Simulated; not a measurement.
Suppose MgTe takes space group Imma (No. 74), with Mg on 4d; Te on 4b. The cell of MgTe is invented: 4-connected net, two elements alternating.

All numbers below come from DFT PBE, scalar-relativistic, plane waves, PAW. Cutoff 420 eV, Γ-centred mesh, Gaussian smearing, no spin polarisation.

Energies over the elements count from the elements' standard structures at the same level, with no fitted energy shifts.

**Question.** Predict the relaxed structure.

**Answer.**

Space group Imma (No. 74). a = 7.405 Å, b = 7.830 Å, c = 4.161 Å, α = 90.00°, β = 90.00°, γ = 90.00°
```tsv
atom	site	symmetry	x	y	z
Mg	4d	.2/m.	0.7500	0.2500	0.7500
Te	4b	2/m..	0.0000	0.5000	0.5000
```

Mg has 4 Te at 2.89 Å; Te is surrounded by 4 Mg at 2.89 Å. Another local minimum with the same sites may exist.

**Question.** Where does its energy lie, and is it a metal?

**Answer.** The energy over the elements is −0.45 eV/atom and the gap on the 12×12×12 mesh of the 4-atom cell is 0 eV (a metal). Whether it is stable depends on the other phases of the system, which aren't compared here.

The last run used Gaussian smearing of 0.10 eV. Spin–orbit coupling, which can matter for Te, is left out. The reference form of Te is held partly by dispersion forces, which this level lacks. Symmetry constrained the relaxation, so the result can be a saddle point.

Wall-clock times with 4 atoms in the input, where recorded: PBE single point, 25 s; PBE cell relaxation (2 runs), 8.3 to 11 min each. They ran on one thread of Intel Xeon at 2.5 GHz (Skylake/Cascade Lake). The times give a sense of scale, and aren't a controlled comparison. The hosts were shared with other jobs. The program was a development build.
